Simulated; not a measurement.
La3ScN4, ordered on the wurtzite lattice (Cm) with 8 atoms a cell (no longer in that coordination), relaxed with r2SCAN. It is monoclinic, Cm (No. 8); a = 13.209 Å, b = 4.006 Å, c = 7.025 Å, β = 121.6° in the conventional setting, 19.79 Å³ an atom. Sc is surrounded by 4 N at 2.11–2.28 Å; La is surrounded by 5 N at 2.39–2.80 Å; N is surrounded by 1 Sc at 2.12 Å and 3 La at 2.39–2.41 Å; N is surrounded by 1 Sc at 2.11 Å and 3 La at 2.40–2.61 Å; La is surrounded by 4 N at 2.34–2.66 Å; La is surrounded by 4 N at 2.37–2.54 Å; N is surrounded by 4 La at 2.34–2.39 Å; N is surrounded by 2 Sc at 2.28 Å and 3 La at 2.54–2.80 Å.

```cif
data_structure
_symmetry_space_group_name_H-M 'P 1'
_symmetry_Int_Tables_number 1
_cell_length_a 6.9525
_cell_length_b 6.9525
_cell_length_c 7.0247
_cell_angle_alpha 120.824
_cell_angle_beta 120.824
_cell_angle_gamma 33.492
_cell_volume 158.29
loop_
_atom_site_label
_atom_site_type_symbol
_atom_site_fract_x
_atom_site_fract_y
_atom_site_fract_z
_atom_site_occupancy
Sc1 Sc 0.00143 0.00143 0.34743 1
La1 La 0.27927 0.27927 0.94262 1
N1 N 0.81301 0.81301 0.15466 1
N2 N 0.04796 0.04796 0.68524 1
La2 La 0.51802 0.51802 0.83607 1
La3 La 0.75273 0.75273 0.42328 1
N3 N 0.30972 0.30972 0.63618 1
N4 N 0.52786 0.52786 0.22451 1
```

The questions ask for values computed with a plane-wave code on this geometry. (Calculated; non-magnetic; the phase may be known or hypothetical.)

Given (8×8×4 mesh): PBE gives an indirect gap of 1.40 eV, from L₂ to Γ; the least direct gap is 1.69 eV at L₂.

(1) Estimate the gap with PBE+SOC on 8×8×4.

(2) Estimate the gap with r2SCAN on 8×8×4.

(3) How does the gap change from PBE to HSE06 (4×4×4)?

(4) Roughly how does the cost of the PBE0 run (4×4×4) compare with r2SCAN's (8×8×4)?

(5) How strongly does the crystal screen a field with clamped ions (r2SCAN)?

## Answers

(1) With PBE+SOC the valence top lies at k = (1/8, -3/8, -1/2) and the conduction bottom at Γ, 1.39 eV higher; the smallest vertical gap, at L₂, is 1.68 eV. The gap differs by -0.01 eV from PBE's.

(2) The r2SCAN gap is indirect, 1.74 eV (L₂ to Γ), below the direct gap of 1.96 eV at L₂. The gap differs by +0.33 eV from PBE's.

(3) The HSE06 gap is indirect, 2.42 eV (L₂ to Γ), below the direct gap of 2.66 eV at L₂. The gap differs by +1.02 eV from PBE's.

(4) About 9 times as much (10 core-minutes against 70 core-seconds, on 4 threads of Intel(R) Xeon(R) 6975P-C (Granite Rapids), with other jobs on the host).

(5) The clamped-ion dielectric constant comes out as a tensor with principal values 6.51, 6.63, 6.82. Born charges, averaged over directions: Sc +2.96, La +3.63 to +3.79, N -3.60 to -3.38 e.

Only the levels marked +SOC include spin-orbit coupling.

Coordinates of k points refer to the reciprocal vectors of the primitive cell of the runs.
